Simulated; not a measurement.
# NaYbS2 (NaFeO2 type): exact exchange against the cheap answer

One table from this session's results is given with a row withheld; the runs are named, their logs left out.

Computed with an electronic-structure code (DFT at several levels, plane waves, PAW, unless a step's input says otherwise).

6 further runs of the same task are left out: 4 that didn't finish, 2 set aside as unsound or not needed.

## Starting point

It takes space group R-3m (No. 166, trigonal). Conventional cell: a = 3.939 Å, b = 3.939 Å, c = 19.706 Å, α = 90.00°, β = 90.00°, γ = 120.00°. Around Na (site symmetry -3m) lie 6 S at 2.91 Å. Yb (site symmetry -3m) has 6 S at 2.71 Å as nearest neighbours. S (site symmetry 3m) has 3 Yb at 2.71 Å and 3 Na at 2.91 Å as nearest neighbours.

As a file:

```cif
data_structure
_symmetry_space_group_name_H-M 'P 1'
_symmetry_Int_Tables_number 1
_cell_length_a 6.9513
_cell_length_b 6.9513
_cell_length_c 6.9513
_cell_angle_alpha 32.918
_cell_angle_beta 32.918
_cell_angle_gamma 32.918
_cell_volume 88.27
loop_
_atom_site_label
_atom_site_type_symbol
_atom_site_fract_x
_atom_site_fract_y
_atom_site_fract_z
_atom_site_occupancy
Na1 Na 0.50000 0.50000 0.50000 1
Yb1 Yb 0.00000 0.00000 0.00000 1
S1 S 0.25874 0.25874 0.25874 1
S2 S 0.74126 0.74126 0.74126 1
```

At PBE+U (U_eff = 6 eV on Yb 4f), an earlier run found 0.49 GPa for this cell of 22.066 Å³/atom (8×8×8 mesh), mesh gap 0.13 eV, moments in the atoms' spheres Yb 0.89 μB.

The cell stays fixed from here on.

Levels to run, all on a 6×6×6 mesh: PBE with U = 6 eV on Yb 4f; PBE; HSE06 form (fraction 0.35, screening 0.1 Å⁻¹); HSE06 form (screening 0.4 Å⁻¹). Hardware: 4 threads of Arm Neoverse V1, shared host.

Set-up of the first run:

input.yaml reads:

```yaml
crystal:
  lattice:
    - [1.9695239109, 1.1371051602, 6.5687133071]
    - [-1.9695239109, 1.1371051602, 6.5687133071]
    - [0.0, -2.2742103203, 6.5687133071]
  atoms:
    - { symbol: Na, position: [0.5, 0.5, 0.5] }
    - { symbol: Yb, position: [0.0, 0.0, 0.0], spin: 0.98 }
    - { symbol: S, position: [0.258740267, 0.258740267, 0.258740267] }
    - { symbol: S, position: [0.741259733, 0.741259733, 0.741259733] }
basis:
  ecutwfc: 420
  ecutrho_ratio: 4
kpoints:
  mp_grid: { grid: [6, 6, 6] }
hamiltonian:
  xc: pbe
  hubbard: { sites: [{ species: Yb, l: f, u_eff: 6.0 }] }
scf:
  occupations: { method: gaussian, width: 0.05 }
  lower_state_search: "off"
output:
  forces: true
  stress: true
  eigenvalues: true
  populations: true
  hubbard: { sites: [{ species: Yb, l: f }] }
  write_density: true
  write_potential: true
  elf: true
  volumetric_format: npy
magnetization:
  spin_polarized: true
checkpoint:
  read: start.run
  write: ck
  compress: false
  write_wavefunctions: false
  write_every: 100000
```

The run starts from a saved state of the same cell, the folder start.run.

Started as:

```
$ dft run input.yaml --threads 4 --pin off --max-ram 6144MiB --backend cpu --events-out ev --progress --plain --runs-dir out
```

Steps of the session up to this table: PBE with U = 6 eV on Yb 4f; PBE; HSE06 form (fraction 0.35, screening 0.1 Å⁻¹); HSE06 form (screening 0.4 Å⁻¹).

One table of the session follows, with a row left open; its other results are not shown here.

```
                                        level  largest spin moment (μB)
                   PBE with U = 6 eV on Yb 4f                      0.89
                                          PBE                         ?
HSE06 form (fraction 0.35, screening 0.1 Å⁻¹)                      0.99
               HSE06 form (screening 0.4 Å⁻¹)                      0.97
```

Estimate the missing values for PBE.

As computed: largest spin moment (μB): 0.50. In the column «largest spin moment (μB)» it is the lowest.

Changes count from PBE with U = 6 eV on Yb 4f. Times are on 4 threads of Arm Neoverse V1, shared host; the hybrid runs also made densities of states.

Limits of these values: The pressure spans -0.5 to 1.2 GPa, negative where a level wants a smaller cell on this coarse mesh, whose own error is in all of them. «metal» means no gap on the mesh; bands that overlap can still move apart without opening one. Gaps are over this coarse mesh alone, and total energies of different levels can't be compared. The program warned that the SCF threshold is loose for the stress of this hybrid run. Spin–orbit coupling is left out, though the cell holds Yb; it splits the 4f levels. Warnings in the runs' records: stability check not made, stress exchange threshold loose, stress scf threshold loose, filled band counts differ across k points, given moment on shells.

Run times: 5 timed runs behind this (inputs of 4 atoms) took 4 s to 4.1 min of wall time each (median 36 s), on 4 threads of Arm Neoverse V1. Of these: PBE+U single point, 4 s; PBE single point, 7.7 s; PBE+U fixed-volume relaxation, 36 s. Each time covers all that its run computed. The machines were shared, and the program was a development build.
